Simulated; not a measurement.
**In4Sb3As: balancing the decomposition**

These are results of DFT PBE, scalar-relativistic, plane waves, PAW, not measurements. All cells share a 420 eV cutoff and Γ-centred k meshes spaced at most about 0.3 Å⁻¹ (about 0.25 or finer for metals, 2π included). No spin polarisation.

Energies over the elements count from the elements' standard structures at the same level, with no fitted energy shifts.

These are static total energies at zero pressure. The k mesh leaves some 4 meV/atom of noise in the energy of each metallic cell. Spin–orbit coupling, which can matter for Sb, is left out. The reference form of As is held partly by dispersion forces, which this level lacks.

A trial structure of In4Sb3As (reached from: Sb and As ordered on zinc blende sites; relaxed: space group P-43m (No. 215), a = 6.526 Å) has a formation energy of -0.142 eV/atom. At its composition the lowest mixture among the elements and 9 reference phases computed alike (others may be missing) consists of these:

```
       phase  source  ΔE_f (eV/atom)
InAs (F-43m)     COD          -0.244
InSb (F-43m)     COD          -0.128
```

Task: Write the balanced decomposition and find its energy per atom, per formula unit and per mole of formula units.

Result: Balancing In, Sb and As gives In4Sb3As → InAs + 3 InSb. The left side holds 8 atoms, and the products take 2/8 (InAs) and 6/8 (InSb) of them. The mixture therefore lies at 2/8 × (-0.244) + 6/8 × (-0.128) = -0.157 eV/atom. The reaction energy is -0.157 − (-0.142) = -0.015 eV/atom. Times 8 atoms that is -0.120 eV per In4Sb3As, and times 96.485 it is -12 kJ per mole of In4Sb3As. Decomposition is downhill, so the trial structure is unstable against this mixture. A margin this small is within the errors of the functional.
